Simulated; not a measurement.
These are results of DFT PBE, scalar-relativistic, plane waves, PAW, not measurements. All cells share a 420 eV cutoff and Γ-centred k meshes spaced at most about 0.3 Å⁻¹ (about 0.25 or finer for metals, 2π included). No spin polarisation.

All energies are static (0 K, no zero-point motion).

Question: Which of these relaxed structures of Si2Br3 is the lowest in energy?
A.

```cif
data_structure
_symmetry_space_group_name_H-M 'P6/mmm'
_symmetry_Int_Tables_number 191
_cell_length_a 7.6104
_cell_length_b 7.6104
_cell_length_c 3.5669
_cell_angle_alpha 90.000
_cell_angle_beta 90.000
_cell_angle_gamma 120.000
_cell_volume 178.91
loop_
_atom_site_label
_atom_site_type_symbol
_atom_site_symmetry_multiplicity
_atom_site_Wyckoff_symbol
_atom_site_fract_x
_atom_site_fract_y
_atom_site_fract_z
_atom_site_occupancy
Si1 Si 2 d 0.33333 0.66667 0.50000 1
Br1 Br 3 f 0.50000 0.00000 0.00000 1
```

B.

```cif
data_structure
_symmetry_space_group_name_H-M 'P-6m2'
_symmetry_Int_Tables_number 187
_cell_length_a 4.3648
_cell_length_b 4.3648
_cell_length_c 9.4045
_cell_angle_alpha 90.000
_cell_angle_beta 90.000
_cell_angle_gamma 120.000
_cell_volume 155.16
loop_
_atom_site_label
_atom_site_type_symbol
_atom_site_symmetry_multiplicity
_atom_site_Wyckoff_symbol
_atom_site_fract_x
_atom_site_fract_y
_atom_site_fract_z
_atom_site_occupancy
Si1 Si 1 f 0.66667 0.33333 0.50000 1
Si2 Si 1 c 0.33333 0.66667 0.00000 1
Br1 Br 2 g 0.00000 0.00000 0.67568 1
Br2 Br 1 e 0.66667 0.33333 0.00000 1
```

C.

```cif
data_structure
_symmetry_space_group_name_H-M 'I4/mmm'
_symmetry_Int_Tables_number 139
_cell_length_a 6.3751
_cell_length_b 6.3751
_cell_length_c 7.3652
_cell_angle_alpha 90.000
_cell_angle_beta 90.000
_cell_angle_gamma 90.000
_cell_volume 299.34
loop_
_atom_site_label
_atom_site_type_symbol
_atom_site_symmetry_multiplicity
_atom_site_Wyckoff_symbol
_atom_site_fract_x
_atom_site_fract_y
_atom_site_fract_z
_atom_site_occupancy
Si1 Si 4 e 0.00000 0.00000 0.84169 1
Br1 Br 4 c 0.00000 0.50000 0.00000 1
Br2 Br 2 b 0.00000 0.00000 0.50000 1
```

D.

```cif
data_structure
_symmetry_space_group_name_H-M 'R-3c:H'
_symmetry_Int_Tables_number 167
_cell_length_a 7.4329
_cell_length_b 7.4329
_cell_length_c 17.3609
_cell_angle_alpha 90.000
_cell_angle_beta 90.000
_cell_angle_gamma 120.000
_cell_volume 830.66
loop_
_atom_site_label
_atom_site_type_symbol
_atom_site_symmetry_multiplicity
_atom_site_Wyckoff_symbol
_atom_site_fract_x
_atom_site_fract_y
_atom_site_fract_z
_atom_site_occupancy
Si1 Si 12 c 0.33333 0.66667 0.49025 1
Br1 Br 18 e 0.01115 0.33333 0.08333 1
```

Answer: D. The next of these, A, lies 68 meV/atom higher. Forms: D corundum type, R-3c; A P6/mmm; B P-6m2; C I4/mmm. Counting Br atoms around Si (those within 1.25 times the shortest such distance or 1.15 times the sum of covalent radii, 1.27 where that leaves under three; the shortest distance is added where it exceeds 1.18 times the sum of covalent radii; a slash parts the counts of unlike sites): D has Si 6 from 2.9 Å; A has Si 6 from 2.8 Å; B has Si 3/6 from 3.0 Å; C has Si 1. C holds Si–Si pairs (shortest 2.33 Å) (bonds between like non-metal atoms; other contacts aren't counted). All come from invented guesses. Even the lowest of the cells shown lies +0.06 eV/atom against the elements.

Weakly bound directions are ill-defined at this level, which has no dispersion term (P-6m2, I4/mmm), and this can change margins and order among such cells. In P6/mmm, P-6m2, I4/mmm an odd number of electrons in the primitive cell allows no gap without spin; a larger cell or a magnetic state could open one. Cells relaxed within their symmetry can be saddle points. Some candidate types were left out of the draw beforehand, so a known form may be missing.
